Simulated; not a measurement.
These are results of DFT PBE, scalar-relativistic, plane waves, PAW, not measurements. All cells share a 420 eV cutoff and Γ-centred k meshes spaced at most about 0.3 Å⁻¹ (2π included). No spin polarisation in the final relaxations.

Temperature and zero-point effects are left out.

Two relaxed structures of BeH2:

1.

```cif
data_structure
_symmetry_space_group_name_H-M 'P2_1'
_symmetry_Int_Tables_number 4
_cell_length_a 6.5625
_cell_length_b 4.0326
_cell_length_c 6.7141
_cell_angle_alpha 90.000
_cell_angle_beta 118.497
_cell_angle_gamma 90.000
_cell_volume 156.15
loop_
_atom_site_label
_atom_site_type_symbol
_atom_site_symmetry_multiplicity
_atom_site_Wyckoff_symbol
_atom_site_fract_x
_atom_site_fract_y
_atom_site_fract_z
_atom_site_occupancy
Be1 Be 2 a 0.49936 0.67014 0.88559 1
Be2 Be 2 a 0.89274 0.95568 0.50453 1
Be3 Be 2 a 0.10839 0.37800 0.11499 1
H1 H 2 a 0.65978 0.76746 0.80933 1
H2 H 2 a 0.61125 0.44323 0.06959 1
H3 H 2 a 0.32774 0.50705 0.68868 1
H4 H 2 a 0.87861 0.06747 0.69885 1
H5 H 2 a 0.91484 0.60194 0.50603 1
H6 H 2 a 0.94970 0.10883 0.06556 1
```

2.

```cif
data_structure
_symmetry_space_group_name_H-M 'P6_122'
_symmetry_Int_Tables_number 178
_cell_length_a 6.8927
_cell_length_b 6.8927
_cell_length_c 4.2423
_cell_angle_alpha 90.000
_cell_angle_beta 90.000
_cell_angle_gamma 120.000
_cell_volume 174.54
loop_
_atom_site_label
_atom_site_type_symbol
_atom_site_symmetry_multiplicity
_atom_site_Wyckoff_symbol
_atom_site_fract_x
_atom_site_fract_y
_atom_site_fract_z
_atom_site_occupancy
Be1 Be 6 a 0.61047 0.61047 0.16667 1
H1 H 6 b 0.82869 0.65738 0.25000 1
H2 H 6 b 0.54627 0.45373 0.91667 1
```

Problem. Which would you expect to be lower, and how large is the difference?

Solution. Cell 1 is lower, by 12 meV/atom. Cell 1 has space group P2_1 (No. 4), 8.7 Å³/atom and a gap of 5.78 eV on its mesh; cell 2 has space group P6_122 (No. 178), 9.7 Å³/atom and a gap of 6.24 eV. The denser one is the lower, and pressure would at first widen the difference. In cell 1, Be on its first site is surrounded by 4 H at 1.42–1.43 Å; Be on its second site is surrounded by 4 H at 1.42–1.43 Å; H on its first site has 2 Be at 1.43 Å; 6 more sites not described. In cell 2, Be is surrounded by 4 H at 1.42 Å; around H on its first site lie 2 Be at 1.42 Å; around H on its second site lie 2 Be at 1.42 Å. Both come from invented guesses. The part of the Crystallography Open Database at hand lists BeH2 in space group No. 72, which no cell shown has.

Kohn–Sham gaps at this level usually fall short of measured ones. With hydrogen, zero-point motion can shift such differences by 10 meV/atom or more. Cells relaxed within their symmetry can be saddle points. The P2_1 cell of BeH2 came from shaking the P6_122 one.

Timing: of two of the runs behind this (PBE cell relaxation; inputs of 18 atoms), the shorter took 58 s of wall time and the longer 64 s, on one thread of Arm Neoverse V1. Launch command: `dft run input.yaml --threads 1 --pin off --max-ram 2560MiB --backend cpu --events-out ev --progress --plain --runs-dir out`. The hosts were shared, so the times are rough. The program was a development build.
